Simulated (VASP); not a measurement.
# YSb in VASP: one cell, several levels of theory

Zincblende YSb, under +2.7 % biaxial strain in the (111) plane, free along [111] is computed at one geometry. Runs: PBE, r2SCAN. The results are then set beside those of the unnamed code for the same cell. This is a trial cell built on a prototype, not taken from a measured structure, and it needn't be the compound's ground state.

Program: VASP 6.6.1. PAW datasets, plane waves. Spin-unpolarised throughout. Whether this structure exists isn't addressed.

## 1. The structure to begin with

The cell comes from an earlier relaxation with r2SCAN in another program, then strained, with the atoms relaxed again.

It is trigonal, R3m (No. 160); a = 5.035 Å, c = 11.526 Å in the conventional setting, 42.18 Å³ an atom. Y has 4 Sb at 3.00–3.03 Å; Sb has 4 Y at 3.00–3.03 Å.

Coordinates:

```cif
data_structure
_symmetry_space_group_name_H-M 'R3m:H'
_symmetry_Int_Tables_number 160
_cell_length_a 5.0353
_cell_length_b 5.0353
_cell_length_c 11.5259
_cell_angle_alpha 90.000
_cell_angle_beta 90.000
_cell_angle_gamma 120.000
_cell_volume 253.08
loop_
_atom_site_label
_atom_site_type_symbol
_atom_site_symmetry_multiplicity
_atom_site_Wyckoff_symbol
_atom_site_fract_x
_atom_site_fract_y
_atom_site_fract_z
_atom_site_occupancy
Y1 Y 3 a 0.33333 0.66667 0.66131 1
Sb1 Sb 3 a 0.33333 0.66667 0.92202 1
```

## 2. Single point with PBE

INCAR reads:

```
ENCUT = 520.000000
SIGMA = 0.020000
EDIFF = 1.00e-07
GGA = PE
PREC = Accurate
IBRION = -1
ISIF = 2
ISMEAR = -1
NBANDS = 15
NELM = 120
NSW = 0
LASPH = .TRUE.
LCHARG = .TRUE.
LELF = .TRUE.
LWAVE = .FALSE.
LREAL = .FALSE.
```

KPOINTS reads:

```
KPOINTS created by Atomic Simulation Environment
0
Gamma
6 6 6
0 0 0
```

KPOINTS_OPT reads:

```
special points
6
Reciprocal
0.0000000000 0.0000000000 0.0000000000 1
-0.5000000000 -0.5000000000 0.0000000000 1
-0.3750000000 -0.3750000000 0.2500000000 1
-0.3750000000 0.0000000000 0.3750000000 1
0.0000000000 0.0000000000 0.5000000000 1
-0.5000000000 -0.2500000000 0.2500000000 1
```

POSCAR reads:

```
Y  Sb
 1.0000000000000000
    -0.1555174763000000    3.4049979012999998    3.4049979012999998
     3.4049979012999998   -0.1555174763000000    3.4049979012999998
     3.4049979012999998    3.4049979012999998   -0.1555174763000000
 Y   Sb
   1   1
Cartesian
 -0.0356399334113707 -0.0356399334113707 -0.0356399334113707
  1.6992595149863705  1.6992595149863705  1.6992595149863707
```

The run uses the recommended PBE PAW datasets (16 valence electrons a neutral cell).

Command:

```
$ mpirun -np 1 vasp_std
```

Printed to the terminal (iteration lines stand in OSZICAR):

```text
POSCAR found type information on POSCAR Y Sb
 POSCAR found :  2 types and       2 ions
 LDA part: xc-table for (Slater+PW92), standard interpolation
 POSCAR, INCAR and KPOINTS ok, starting setup
 FFT: planning ... GRIDC
 FFT: planning ... GRID_SOFT
 FFT: planning ... GRID
 WAVECAR not read
 entering main loop
 Start KPOINTS_OPT (optional k-point list driver)
k-point batch [1-6\6]
```

OSZICAR:

```text
N       E                     dE             d eps       ncg     rms          rms(c)
DAV:   1     0.534097965747E+02    0.53410E+02   -0.66984E+03   960   0.915E+02
DAV:   2    -0.924095459234E+01   -0.62651E+02   -0.58865E+02  1261   0.185E+02
DAV:   3    -0.128226765418E+02   -0.35817E+01   -0.35323E+01  1496   0.335E+01
DAV:   4    -0.129825059117E+02   -0.15983E+00   -0.15973E+00  1242   0.680E+00
DAV:   5    -0.129852202653E+02   -0.27144E-02   -0.27142E-02  1452   0.866E-01    0.212E+01
DAV:   6    -0.118825997547E+02    0.11026E+01   -0.15689E+00  1128   0.610E+00    0.161E+01
DAV:   7    -0.118454004439E+02    0.37199E-01   -0.92034E-01  1270   0.469E+00    0.491E+00
DAV:   8    -0.118297324087E+02    0.15668E-01   -0.28703E-01  1107   0.295E+00    0.737E-01
DAV:   9    -0.118218468237E+02    0.78856E-02   -0.20577E-02  1079   0.908E-01    0.244E-01
DAV:  10    -0.118218782295E+02   -0.31406E-04   -0.42803E-03  1324   0.354E-01    0.237E-01
DAV:  11    -0.118219775867E+02   -0.99357E-04   -0.45047E-04  1123   0.165E-01    0.111E-01
DAV:  12    -0.118219654537E+02    0.12133E-04   -0.33582E-05  1370   0.354E-02    0.261E-02
DAV:  13    -0.118219726816E+02   -0.72279E-05   -0.48032E-05  1319   0.382E-02    0.132E-02
DAV:  14    -0.118219721540E+02    0.52758E-06   -0.53131E-06  1318   0.133E-02    0.104E-02
DAV:  15    -0.118219713826E+02    0.77139E-06   -0.20458E-06  1350   0.854E-03    0.485E-03
DAV:  16    -0.118219713708E+02    0.11820E-07   -0.22423E-07  1231   0.280E-03
   1 F= -.11821971E+02 E0= -.11821971E+02  d E =-.942771E-13
       N       E                     dE             ncg
DAV:   1    -0.514324748364E+02   -0.33304E+04      180
DAV:   2    -0.397378480808E+03   -0.34595E+03      229
DAV:   3    -0.419810444845E+03   -0.22432E+02      269
DAV:   4    -0.420837239237E+03   -0.10268E+01      245
DAV:   5    -0.420861559908E+03   -0.24321E-01      275
DAV:   6    -0.420861844258E+03   -0.28435E-03      231
DAV:   7    -0.420861847225E+03   -0.29668E-05      282
DAV:   8    -0.420861847277E+03   -0.52368E-07      220
```

The lines after F= are the extra pass for the points of KPOINTS_OPT, at fixed density; their E is not a total energy.

Parts of OUTCAR:

```text
k-points           NKPTS =     32   k-points in BZ     NKDIM =     32   number of bands    NBANDS=     15

   NELECT =      16.0000    total number of electrons

   dimension x,y,z NGX =    36 NGY =   36 NGZ =   36
   dimension x,y,z NGXF=    72 NGYF=   72 NGZF=   72

  energy-cutoff  :      520.00
  volume of cell :       84.36
      direct lattice vectors                 reciprocal lattice vectors
    -0.155517476  3.404997901  3.404997901    -0.137147231  0.143710986  0.143710986
     3.404997901 -0.155517476  3.404997901     0.143710986 -0.137147231  0.143710986
     3.404997901  3.404997901 -0.155517476     0.143710986  0.143710986 -0.137147231

 k-points in reciprocal lattice and weights: KPOINTS created by Atomic Simulation Env
   0.00000000  0.00000000  0.00000000       0.005
   0.16666667 -0.00000000 -0.00000000       0.028
   0.33333333  0.00000000  0.00000000       0.028
   0.50000000  0.00000000  0.00000000       0.014
   0.16666667  0.16666667 -0.00000000       0.028
   0.33333333  0.16666667  0.00000000       0.056
   0.50000000  0.16666667  0.00000000       0.056
  -0.33333333  0.16666667 -0.00000000       0.056
[... 24 more k-points ...]

 E-fermi :   2.2495

 k-point     1 :       0.0000    0.0000    0.0000
  band No.  band energies     occupation
      1     -40.8142      2.00000
      2     -20.7722      2.00000
      3     -20.7663      2.00000
      4     -20.7663      2.00000
      5      -6.2461      2.00000
      6       1.0358      2.00000
      7       1.0358      2.00000
      8       1.3502      2.00000
      9       4.3561      0.00000
     10       4.3561      0.00000
     11       4.3762      0.00000
     12       7.4335      0.00000
     13       7.8511      0.00000
     14       7.8511      0.00000
     15       8.3274      0.00000

 k-point     2 :       0.1667   -0.0000   -0.0000
  band No.  band energies     occupation
      1     -40.8139      2.00000
      2     -20.7764      2.00000
      3     -20.7706      2.00000
      4     -20.7672      2.00000
      5      -6.1243      2.00000
      6       0.6595      2.00000
      7       1.1251      2.00000
      8       1.3679      2.00000
      9       4.2415      0.00000
     10       4.3098      0.00000
     11       5.1074      0.00000
     12       6.4795      0.00000
     13       7.3391      0.00000
     14       7.5358      0.00000
     15       8.3225      0.00000

 k-point     3 :       0.3333    0.0000    0.0000
  band No.  band energies     occupation
      1     -40.8134      2.00000
      2     -20.7904      2.00000
      3     -20.7737      2.00000
      4     -20.7690      2.00000
      5      -5.8636      2.00000
      6       0.1111      2.00000
      7       1.2966      2.00000
      8       1.4316      2.00000
      9       4.2182      0.00000
     10       4.4336      0.00000
     11       4.9647      0.00000
     12       6.1348      0.00000
     13       6.3245      0.00000
     14       6.8524      0.00000
     15       8.6380      0.00000

 k-point     4 :       0.5000    0.0000    0.0000
  band No.  band energies     occupation
      1     -40.8132      2.00000
      2     -20.7977      2.00000
      3     -20.7748      2.00000
      4     -20.7698      2.00000
      5      -5.7231      2.00000
      6      -0.1005      2.00000
      7       1.3745      2.00000
      8       1.4509      2.00000
      9       4.3006      0.00000
     10       4.3910      0.00000
     11       4.8035      0.00000
     12       5.6986      0.00000
     13       6.0856      0.00000
     14       6.4160      0.00000
     15       9.7787      0.00000

 k-point     5 :       0.1667    0.1667   -0.0000
  band No.  band energies     occupation
      1     -40.8138      2.00000
      2     -20.7786      2.00000
      3     -20.7703      2.00000
      4     -20.7692      2.00000
      5      -6.0787      2.00000
      6       0.6084      2.00000
      7       1.1227      2.00000
      8       1.3440      2.00000
      9       3.9345      0.00000
     10       4.4860      0.00000
     11       5.4088      0.00000
     12       6.6775      0.00000
     13       6.8429      0.00000
     14       7.3371      0.00000
     15       8.1681      0.00000

 k-point     6 :       0.3333    0.1667    0.0000
  band No.  band energies     occupation
      1     -40.8134      2.00000
      2     -20.7887      2.00000
      3     -20.7742      2.00000
      4     -20.7710      2.00000
      5      -5.8600      2.00000
      6       0.2023      2.00000
      7       1.2011      2.00000
      8       1.4482      2.00000
      9       3.7484      0.00000
     10       4.6105      0.00000
     11       5.2172      0.00000
     12       6.1389      0.00000
     13       6.5360      0.00000
     14       6.8886      0.00000
     15       8.4497      0.00000

 k-point     7 :       0.5000    0.1667    0.0000
  band No.  band energies     occupation
      1     -40.8131      2.00000
      2     -20.7965      2.00000
      3     -20.7770      2.00000
      4     -20.7726      2.00000
      5      -5.6771      2.00000
      6       0.0352      2.00000
      7       1.1226      2.00000
      8       1.5126      2.00000
      9       3.8475      0.00000
     10       4.3513      0.00000
     11       4.7874      0.00000
     12       5.7965      0.00000
     13       6.1072      0.00000
     14       7.0294      0.00000
     15       9.4098      0.00000

 k-point     8 :      -0.3333    0.1667   -0.0000
  band No.  band energies     occupation
      1     -40.8132      2.00000
      2     -20.7925      2.00000
      3     -20.7781      2.00000
      4     -20.7718      2.00000
      5      -5.7301      2.00000
      6       0.1410      2.00000
      7       1.0574      2.00000
      8       1.4908      2.00000
      9       4.1026      0.00000
     10       4.2501      0.00000
     11       4.6470      0.00000
     12       5.7572      0.00000
     13       6.5823      0.00000
     14       7.1068      0.00000
     15       8.8594      0.00000

[... the tables of k-points 9 to 32 left out ...]

  Total       -0.1696497     -0.1696497     -0.1696497      0.1263026      0.1263026      0.1263026
  in kB       -3.2219882     -3.2219882     -3.2219882      2.3987402      2.3987402      2.3987402
  external PRESSURE =      -3.2219882 kB  Pullay stress =       0.0000000 kB

 POSITION                                       TOTAL-FORCE (eV/Angst)
 -----------------------------------------------------------------------------------
      6.61884      6.61884      6.61884        -0.010515     -0.010515     -0.010515
      1.69926      1.69926      1.69926         0.010515      0.010515      0.010515
 -----------------------------------------------------------------------------------
    total drift:                               -0.000542     -0.000542     -0.000542

  FREE ENERGIE OF THE ION-ELECTRON SYSTEM (eV)
  ---------------------------------------------------
  free  energy   TOTEN  =       -11.8219713708 eV

  energy  without entropy=      -11.8219713708  energy(sigma->0) =      -11.82197137
```

Hardware: 1 MPI rank of Intel Xeon 6975P-C, shared host.

The levels at the points of KPOINTS_OPT are read from vasprun.xml.

Near the gap, in eV above the top of the last filled band v; c is the band after it:

| point | v−1 | v | c | c+1 |
| --- | --- | --- | --- | --- |
| Γ | -0.70 | -0.38 | 2.63 | 2.63 |
| X | -0.23 | 0.00 | 1.36 | 2.52 |
| U | -0.74 | -0.28 | 1.55 | 2.75 |
| K | -0.83 | -0.07 | 1.50 | 2.61 |
| L | -0.36 | -0.28 | 2.57 | 2.66 |
| W | -1.16 | -0.18 | 1.43 | 2.52 |

PBE gives a direct gap of 1.36 eV at X. The pressure is -0.32 GPa, and the largest force is 0.018 eV/Å, on atom 1 (Y).

The maps below are laid out on this run's own conventional cell (a, b, c = 5.035, 5.035, 11.526 Å).

Density in a lattice plane of the grid's cell (edges 5.04 and 11.53 Å, at 0.000 of the third edge), which holds Y and Sb.

Values in e/Å³, 12 rows by 6 columns:
```
 0.95  0.19  0.12  0.16  0.12  0.19
 0.02  0.03  0.06  0.08  0.06  0.03
 0.01  0.01  0.03  0.05  0.03  0.01
 0.01  0.03  0.10  0.19  0.10  0.03
 0.01  0.03  0.13  0.24  0.13  0.03
 0.01  0.02  0.06  0.09  0.06  0.02
 0.05  0.04  0.03  0.04  0.03  0.04
 0.37  0.28  0.10  0.06  0.10  0.28
-0.36  0.39  0.13  0.04  0.13  0.39
 0.41  0.24  0.06  0.02  0.06  0.24
 0.56  0.14  0.03  0.03  0.03  0.14
 5.05  1.16  0.10  0.10  0.10  1.16
```
Columns run along the first of these edges and rows up along the second, over one cell in 6 and 12 even steps from the bottom left corner. Atoms in the plane (fractional): Y at (0.00, 0.99), Sb at (0.00, 0.26).

ELF in the same plane.

Ten even steps from ' ' (0.02) to '@' (0.85):
```
%%##::==%%@@%%==::##
++::..**%%%%%%**..::
    ::++######++::  
    ..::------::..  
                    
    ..............  
    ::==++++++==::  
    --**%%%%%%**--  
    ::**%%@@%%**::  
    ..==##%%##==..  
..    ..::--::..    
##**==..      ..==**
@@@@@@++      ++@@@@
##@@@@%%..  ..%%@@@@
==##@@@@::  ::@@@@##
%%@@@@%%--  --%%@@@@
@@@@%%++..  ..++%%@@
--::....      ....::
####..  --==--  ..##
##%%==..##%%##..==%%
```
Columns run along the first of these edges and rows up along the second, over one cell in 10 and 20 even steps from the bottom left corner. Atoms in the plane (fractional): Y at (0.00, 0.99), Sb at (0.00, 0.26).

Both are smooth fields of the valence electrons: close to the nuclei they are not physical.

Outside the cores ELF peaks at 0.87 on the Sb–Y line, 1.2 Å from Sb; 0.87 in the shell around Sb, 1.1 Å from Sb.

(Part 1 of 2 ends here.)

Wall-clock times with 2 atoms in the input: PBE single point, 21 s; r2SCAN single point, 68 s. They ran on one MPI rank of Intel Xeon 6975P-C. Each time covers all that its run computed. The machines were shared with other jobs.
